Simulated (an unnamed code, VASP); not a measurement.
**MgH: VASP beside the unnamed code**

```
Mg H
1.0
     2.97562    0.00000    0.00000
     0.00000    2.97562    0.00000
     0.00000    0.00000    3.18554
Mg H
1 1
Direct
  0.50000 0.50000 0.00000
  0.00000 0.00000 0.00000
```

Alike in both runs: task relaxation of cell and atoms; functional PBE; k mesh 18 × 18 × 18; occupations gaussian, width 0.1 eV; no spin polarisation.

|  | VASP | unnamed code |
| --- | --- | --- |
| version | VASP 6.6.1 | unnamed code |
| potentials or method | VASP PAW PBE potentials, release 64 (Mg, H) | scalar-relativistic, plane waves, PAW |
| plane-wave cutoff (eV) | 600 | 420 |
| valence electrons in the cell | 3 | 11 |

|  | VASP | unnamed code | unnamed code less VASP |
| --- | --- | --- | --- |
| gap on the k mesh at the Fermi level, each at its own relaxed structure (eV) | none | none | - |
| relaxed volume (Å³/atom) | 14.08 | 14.10 | +0.025 |
| relaxed cell length with the largest relative difference (Å) | 3.170 | 3.173 | +0.0025 |

A gap of «none» marks a metal or a gap that the smearing closes. The two sets of potentials don't hold the same shells in valence.

Cost of the runs:

|  | VASP | unnamed code |
| --- | --- | --- |
| wall time | not given | 19 s |
| run on | 1 core | 1 thread |
| processor | Intel Xeon Platinum 8175M (Skylake/Cascade Lake) | Intel Xeon Platinum 8375C (Ice Lake) |
| launch command | `mpirun -np 1 vasp_std > vasp.out` | `dft run input.yaml --threads 1 --pin off --max-ram 2048MiB --backend cpu --events-out ev --progress --plain --runs-dir out` |

Each run was timed once on a host shared with other jobs, which can slow it. The unnamed code's time covers its whole relaxation, of 3 steps. The unnamed code was a development build. These times show the scale of the cost.
